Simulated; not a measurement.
Method: DFT PBE, scalar-relativistic, plane waves, PAW. All cells share a 420 eV cutoff and Γ-centred k meshes spaced at most about 0.3 Å⁻¹ (about 0.25 or finer for metals, 2π included). No spin polarisation.

Each guess is relaxed in cell and atoms at zero pressure, on a coarse mesh first where it starts far from rest and then on a converged one. The steps can't lower the symmetry of the start, but it can rise. Energies are static (0 K, no zero-point motion).

Two unrelaxed guesses for WF:

Guess 1.

```
CELL_PARAMETERS angstrom
3.29339 0.00000 0.00000
-1.64670 2.85216 0.00000
0.00000 0.00000 13.76720
ATOMIC_POSITIONS crystal
W 0.33333 0.66667 0.15700
W 0.66667 0.33333 0.65700
W 0.33333 0.66667 0.34300
W 0.66667 0.33333 0.84300
F 0.33333 0.66667 0.60200
F 0.66667 0.33333 0.10200
F 0.33333 0.66667 0.89800
F 0.66667 0.33333 0.39800
```

Guess 2.

```
CELL_PARAMETERS angstrom
1.60760 0.92815 2.64501
-1.60760 0.92815 2.64501
0.00000 -1.85630 2.64501
ATOMIC_POSITIONS crystal
W 0.24876 0.24876 0.24876
F 0.00000 0.00000 0.00000
```

Question: Do they relax into the same structure? If not, which is lower?

Answer: No. Guess 1 ends lower, by 180 meV/atom. Guess 1: P6_3/mmc at 16.2 Å³/atom → P6_3/mmc at 15.2 Å³/atom; Guess 2: R3m at 11.8 Å³/atom → R3m at 16.4 Å³/atom. Counting F atoms around W (those within 1.25 times the shortest such distance or 1.15 times the sum of covalent radii), the end of guess 1 has W 3 and the end of guess 2 has W 1. End of guess 1. Conventional cell: a = 2.807 Å, c = 17.851 Å. W is surrounded by 3 F at 2.22 Å, 1 W at 2.62 Å and 6 W at 2.81 Å; F is surrounded by 3 W at 2.22 Å and 6 F at 2.81 Å. End of guess 2. Conventional cell: a = 2.732 Å, c = 15.209 Å. W is surrounded by 1 F at 1.87 Å and 6 W at 2.73 Å; F is surrounded by 1 W at 1.87 Å.

Ends held by symmetry can be saddle points. Neither end is the lowest form computed: that has space group Cmcm (No. 63) and lies 44 meV/atom below the better end. No dispersion correction is applied, so the spacing and binding between layers, chains or molecules are poorly described (P6_3/mmc, R3m), and this can change margins and order among such cells. Spin–orbit coupling, which can matter for W, is left out. In R3m an odd number of electrons in the primitive cell allows no gap without spin; a larger cell or a magnetic state could open one. A magnetic state wasn't ruled out in cells without spin, among them P6_3/mmc, R3m. Some candidate types were left out of the draw beforehand, so a known form may be missing.
